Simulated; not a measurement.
Level of theory: DFT PBE, scalar-relativistic, plane waves, PAW. Cutoff 420 eV, Γ-centred meshes of about 0.25 Å⁻¹ or finer for metals and 0.3 Å⁻¹ for insulators (2π included), Gaussian smearing. No spin polarisation.

Relaxed structures of In7O, with energies over the first row. Coordination counts In atoms around O (those within 1.25 times the shortest such distance or 1.15 times the sum of covalent radii; the shortest distance is added where it is long for a bond).

```json
{"#": "1", "form": "P-3m1", "sites": "In 2d, 2d, 1b, 2d; O 1a", "V (Å³/atom)": "24.6", "coordination": "O 6 from 2.5 Å", "ΔE (meV/atom)": "0"}
{"#": "2", "form": "F-43m", "sites": "In 24f, 4d; O 4a", "V (Å³/atom)": "28.1", "coordination": "O 6 from 2.5 Å", "ΔE (meV/atom)": "126"}
```

A further structure, relaxed alike:

```
CELL_PARAMETERS angstrom
4.51773 2.60831 2.81646
-4.51773 2.60831 2.81646
0.00000 -5.21663 2.81646
ATOMIC_POSITIONS crystal
In 0.94213 0.37684 0.21163
In 0.37684 0.21163 0.94213
In 0.78837 0.05787 0.62316
In 0.62316 0.78837 0.05787
In 0.05787 0.62316 0.78837
In 0.21163 0.94213 0.37684
In 0.50000 0.50000 0.50000
O 0.00000 0.00000 0.00000
```

Question: Where does it fall in the ranking, and at what energy?

Answer: It falls between rows 1 and 2, 54 meV/atom above row 1, with space group R-3 (No. 148) and 24.9 Å³/atom. Counting In atoms around O, this cell and row 1 both have O 6 from 2.5 Å. In on a site of symmetry 1 has 1 O at 2.48 Å and 12 In at 3.21–3.59 Å; In on a site of symmetry -3 is surrounded by 12 In at 3.37–3.46 Å; around O lie 6 In at 2.48 Å.

Trial moments fell under 0.15 μB along the way in P-3m1, R-3 and F-43m; another start might hold them. Row 1 has imaginary phonons (to 27i cm⁻¹ on its k mesh, which matters in a metal), so it may be a saddle point. Other cells relaxed within their symmetry can be saddle points.

Wall times, where recorded: PBE single point (6 runs, 8 atoms), 31 to 54 s each on one thread; PBE cell relaxation (3 runs, 8 atoms), 2.9 to 6.9 min each on one thread; PBE phonon run, 12 min on 3 threads. They ran on Intel Xeon at 2.5 GHz (Skylake/Cascade Lake). Launch command of the longest: `dft run input.yaml --threads 3 --pin off --max-ram 7680MiB --backend cpu --events-out ev --progress --plain --runs-dir out`. This isn't a like-for-like benchmark. The hosts were shared, so the times are rough. The program was a development build.
